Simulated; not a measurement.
Ni started on a Be site in zincblende BeSe, 64 atoms, charge +1

All numbers below come from DFT, PBEsol, PAW, plane waves.

Command:

```sh
dft run in.yaml --threads 8 --pin off --max-ram 118750MiB --runs-dir r --events-out ev --progress --plain --backend cuda --devices 0, --max-vram 170GiB
```

The input less its lattice and atoms (starting moments on atoms near the defect: 1 μB in all):

```yaml
crystal:
  symmetry: { detect: false }
kpoints:
  mp_grid: { grid: [1, 1, 1], shift: [0.25, 0.25, 0.25] }
hamiltonian:
  xc: pbesol
total_charge: 1
magnetization:
  spin_polarized: true
  initial_magnetization: 1
  spin_locking: { lock_magnetization: hard }
scf:
  occupations: { method: fermi_dirac, width: 0.01 }
relax:
  f_tol: 0.03
  max_steps: 80
  escape_saddle: false
  adjacent_minimum: "off"
output:
  forces: true
  eigenvalues: true
  populations: true
  charged_corrections: { epsilon: 7 }
```

Start:

```
Be Ni Se
1.0
    10.25764    0.00000    0.00000
     0.00000   10.25764    0.00000
     0.00000    0.00000   10.25764
Be Ni Se
31 1 32
Cartesian
  10.2286 10.2445 10.2518
  10.2306 10.2453 5.1285
  10.2381 5.0969 0.0058
  0.0051 5.1282 5.1456
  5.1474 10.2174 0.0024
  5.1491 10.2052 5.1467
  5.1126 5.1256 10.2542
  2.5862 2.5728 0.0016
  2.5768 2.5276 5.1168
  2.5586 7.7001 0.0159
  2.5751 7.6632 5.1254
  7.6398 2.5693 10.2569
  7.6850 2.5923 5.1535
  7.6693 7.6681 10.2449
  7.6688 7.6494 5.1389
  2.5946 10.2335 2.5281
  2.6132 10.2508 7.6996
  2.5820 5.1480 2.5788
  2.5280 5.1249 7.6700
  7.7202 0.0118 2.5563
  7.6945 0.0106 7.6912
  7.7095 5.1456 2.5677
  7.7124 5.1320 7.7470
  10.2418 2.6026 2.5486
  0.0249 2.5791 7.7190
  0.0094 7.6979 2.5726
  0.0308 7.6869 7.7192
  5.1052 2.6012 2.5488
  5.0824 2.5751 7.6880
  5.1230 7.6586 2.5472
  5.1080 7.6816 7.7181
  5.1139 5.1132 5.1335
  1.2456 1.2814 1.2766
  1.2779 1.2775 6.4436
  1.3165 6.4086 1.2642
  1.2739 6.4030 6.4088
  6.4233 1.3068 1.2842
  6.3940 1.2724 6.3939
  6.4052 6.3771 1.2791
  6.4171 6.4201 6.4445
  3.8493 3.8477 1.2886
  3.8382 3.8606 6.4053
  3.8451 8.9879 1.2718
  3.8347 8.9499 6.4226
  8.9827 3.8153 1.3181
  8.9786 3.8761 6.4386
  8.9926 8.9557 1.2763
  8.9825 8.9471 6.4087
  3.8602 1.3156 3.8261
  3.7999 1.2475 8.9986
  3.8405 6.4219 3.8635
  3.8574 6.4243 8.9981
  8.9694 1.2392 3.8711
  8.9533 1.2755 8.9700
  8.9986 6.4300 3.8415
  8.9646 6.4153 8.9984
  1.2746 3.8497 3.8645
  1.2864 3.8528 8.9939
  1.2794 8.9734 3.8697
  1.2681 8.9911 8.9779
  6.4224 3.8684 3.8366
  6.3949 3.8616 8.9639
  6.4165 8.9769 3.8428
  6.3870 8.9745 8.9736
```

Steps:

```tsv
step	energy less the first (eV)	largest force component (eV/Å)
start	0.000	0.937
1	-0.463	0.317
2	-0.468	0.332
3	-0.529	0.059
4	-0.530	0.010
```

A structure on the way, about -0.46 eV from the start:

```xyz
64
Lattice="10.2576 0.0000 0.0000 0.0000 10.2576 0.0000 0.0000 0.0000 10.2576" Properties=species:S:1:pos:R:3 pbc="T T T"
Be   10.2530   10.2441    0.0032
Be   10.2402   10.2535    5.1276
Be    0.0024    5.1227    0.0007
Be   10.2557    5.1208    5.1357
Be    5.1372   10.2308    0.0050
Be    5.1489   10.2443    5.1391
Be    5.1212    5.1275    0.0013
Be    2.5657    2.5517   10.2530
Be    2.5392    2.5322    5.0952
Be    2.5515    7.6804    0.0122
Be    2.5584    7.6909    5.1477
Be    7.6698    2.5342    0.0135
Be    7.6902    2.5587    5.1547
Be    7.6997    7.6879    0.0037
Be    7.7048    7.6955    5.1415
Be    2.5728   10.2562    2.5541
Be    2.5802    0.0051    7.6968
Be    2.5240    5.1066    2.5293
Be    2.5297    5.1374    7.7069
Be    7.7002    0.0098    2.5907
Be    7.7033    0.0174    7.7091
Be    7.7134    5.1449    2.5484
Be    7.7315    5.1134    7.7364
Be   10.2556    2.5793    2.5332
Be    0.0118    2.5469    7.6894
Be   10.2346    7.7059    2.5841
Be    0.0086    7.7009    7.7059
Be    5.0930    2.5402    2.5477
Be    5.1433    2.5775    7.7046
Be    5.1410    7.6847    2.5627
Be    5.1232    7.7041    7.7236
Ni    5.1139    5.1244    5.1322
Se    1.2764    1.2759    1.2785
Se    1.2845    1.2738    6.4066
Se    1.2634    6.4326    1.2910
Se    1.2740    6.4043    6.4188
Se    6.4116    1.2678    1.2919
Se    6.4033    1.2830    6.4222
Se    6.4087    6.4085    1.2828
Se    6.4568    6.4376    6.4607
Se    3.8479    3.8319    1.2762
Se    3.7957    3.8191    6.4295
Se    3.8305    8.9755    1.2922
Se    3.8524    8.9806    6.4182
Se    8.9834    3.8337    1.2796
Se    8.9765    3.8440    6.4148
Se    8.9682    8.9893    1.2962
Se    8.9791    8.9877    6.4290
Se    3.8453    1.2747    3.8569
Se    3.8428    1.2824    8.9707
Se    3.7784    6.4123    3.8005
Se    3.8522    6.4153    8.9813
Se    8.9872    1.2913    3.8480
Se    8.9785    1.2803    8.9845
Se    8.9710    6.4087    3.8550
Se    8.9846    6.4147    8.9962
Se    1.2603    3.8454    3.8443
Se    1.2722    3.8282    8.9789
Se    1.2884    8.9809    3.8432
Se    1.2840    8.9716    8.9785
Se    6.4276    3.8235    3.8009
Se    6.4236    3.8499    8.9960
Se    6.4069    8.9682    3.8601
Se    6.4195    8.9844    8.9924
```

End:

```xyz
64
Lattice="10.2576 0.0000 0.0000 0.0000 10.2576 0.0000 0.0000 0.0000 10.2576" Properties=species:S:1:pos:R:3 pbc="T T T"
Be   10.2556   10.2509    0.0050
Be   10.2541   10.2546    5.1501
Be   10.2535    5.1307    0.0022
Be   10.2534    5.1201    5.1277
Be    5.1435   10.2539    0.0038
Be    5.1218   10.2501    5.1280
Be    5.1205    5.1200    0.0026
Be    2.5582    2.5512   10.2565
Be    2.5398    2.5445    5.1125
Be    2.5602    7.6870    0.0006
Be    2.5508    7.6875    5.1602
Be    7.6889    2.5537    0.0048
Be    7.6977    2.5608    5.1592
Be    7.6954    7.6940    0.0050
Be    7.7161    7.7000    5.1351
Be    2.5653   10.2563    2.5712
Be    2.5660   10.2456    7.6893
Be    2.5127    5.0867    2.5197
Be    2.5424    5.1435    7.7208
Be    7.6828   10.2457    2.5730
Be    7.6928    0.0003    7.6998
Be    7.7139    5.1437    2.5494
Be    7.7321    5.1174    7.7386
Be   10.2498    2.5526    2.5634
Be   10.2554    2.5542    7.6965
Be   10.2504    7.6888    2.5681
Be   10.2563    7.6946    7.7028
Be    5.1056    2.5448    2.5470
Be    5.1523    2.5619    7.7054
Be    5.1539    7.6875    2.5571
Be    5.1275    7.7010    7.7233
Ni    5.1324    5.1805    5.1400
Se    1.2808    1.2761    1.2875
Se    1.2816    1.2768    6.4178
Se    1.2669    6.4174    1.2752
Se    1.2728    6.4057    6.4181
Se    6.4109    1.2763    1.2886
Se    6.4035    1.2833    6.4113
Se    6.4110    6.4055    1.2792
Se    6.4846    6.4484    6.4916
Se    3.8408    3.8378    1.2751
Se    3.7884    3.8215    6.4344
Se    3.8390    8.9762    1.2861
Se    3.8544    8.9640    6.4132
Se    8.9798    3.8375    1.2809
Se    8.9777    3.8483    6.4193
Se    8.9723    8.9776    1.2914
Se    8.9830    8.9845    6.4235
Se    3.8469    1.2811    3.8541
Se    3.8418    1.2801    8.9740
Se    3.7594    6.4116    3.7664
Se    3.8478    6.4105    8.9843
Se    8.9682    1.2804    3.8486
Se    8.9741    1.2805    8.9817
Se    8.9773    6.4099    3.8539
Se    8.9917    6.4193    8.9989
Se    1.2674    3.8384    3.8472
Se    1.2744    3.8365    8.9864
Se    1.2798    8.9770    3.8459
Se    1.2848    8.9772    8.9797
Se    6.4275    3.8216    3.7955
Se    6.4132    3.8490    8.9852
Se    6.4066    8.9633    3.8612
Se    6.4161    8.9847    8.9901
```

The run converged.

Time: 9.5 s of wall time on one NVIDIA GB200 with 8 processor threads, on a host shared with other runs; peak host memory 2 GiB.

Question: How much energy did the relaxation gain, and which atom moved most?

Answer: 0.53 eV in 4 steps, from a start with small random displacements; atom 51 (Se) moved 0.13 Å, the median atom 0.04 Å (drift of the whole cell removed).

The moment started at 1 μB and ended at 1.0 μB; no other spin state is shown. The one k point has no symmetry partners, which can distort the end along one axis.
